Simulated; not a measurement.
Theory: DFT PBE, scalar-relativistic, plane waves, PAW. Settings: cutoff 420 eV, Γ-centred meshes spaced at most about 0.3 Å⁻¹, and about 0.25 Å⁻¹ or finer for metals (2π included), Gaussian smearing. No spin polarisation.

Each guess is relaxed in cell and atoms at zero pressure, on a coarse mesh first where it starts far from rest and then on a converged one. The steps can't lower the symmetry of the start, but it can rise. Energies are static (0 K, no zero-point motion).

Two unrelaxed guesses for Ca2SnO3:

A.

```yaml
crystal:
  lattice:
    - [4.72476, 0.00000, 0.00000]
    - [-2.36238, 4.09176, 0.00000]
    - [0.00000, 0.00000, 5.82751]
  atoms:
    - { symbol: Ca, position: [0.33333, 0.66667, 0.22447] }
    - { symbol: Ca, position: [0.66667, 0.33333, 0.22447] }
    - { symbol: Sn, position: [0.00000, 0.00000, 0.20325] }
    - { symbol: O, position: [0.00000, 0.00000, 0.55952] }
    - { symbol: O, position: [0.33333, 0.66667, 0.57016] }
    - { symbol: O, position: [0.66667, 0.33333, 0.57016] }
```

B.

```yaml
crystal:
  lattice:
    - [2.43095, -5.22640, 0.00000]
    - [2.43095, 5.22640, 0.00000]
    - [0.00000, 0.00000, 3.81527]
  atoms:
    - { symbol: Ca, position: [0.65950, 0.34050, 0.50000] }
    - { symbol: Ca, position: [0.34050, 0.65950, 0.50000] }
    - { symbol: Sn, position: [0.00000, 0.00000, 0.00000] }
    - { symbol: O, position: [0.50000, 0.50000, 0.00000] }
    - { symbol: O, position: [0.85690, 0.14310, 0.50000] }
    - { symbol: O, position: [0.14310, 0.85690, 0.50000] }
```

Task: Do they relax into the same structure? If not, which is lower?

Result: No. B ends lower, by 0.78 eV/atom. A: P6mm at 18.8 Å³/atom → P6/mmm at 17.6 Å³/atom; B: Cmmm at 16.2 Å³/atom → Cmmm at 16.9 Å³/atom. Counting O atoms around Ca and Sn (those within 1.25 times the shortest such distance or 1.15 times the sum of covalent radii, 1.27 where that leaves under three; a plus sign parts nearer from farther groups; the shortest distance is added where it exceeds 1.18 times the sum of covalent radii), the end of A has Ca 2+3, Sn 2 and the end of B has Ca 1+4, Sn 6 from 2.4 Å. End of A. Conventional cell: a = 5.293 Å, c = 4.356 Å. Ca is surrounded by 2 O at 2.18 Å, 3 O at 3.06 Å and 3 Ca at 3.06 Å; Sn is surrounded by 2 O at 2.18 Å; around O on a site of symmetry 6/mmm lie 2 Sn at 2.18 Å; 1 more site not described. End of B. Conventional cell: a = 4.855 Å, b = 11.211 Å, c = 3.728 Å. Ca is surrounded by 1 O at 2.23 Å and 4 O at 2.43–2.48 Å; around Sn lie 6 O at 2.43–2.55 Å; O on a site of symmetry mmm is surrounded by 2 Sn at 2.43 Å and 4 Ca at 2.48 Å; 1 more site not described.

Ends held by symmetry can be saddle points.
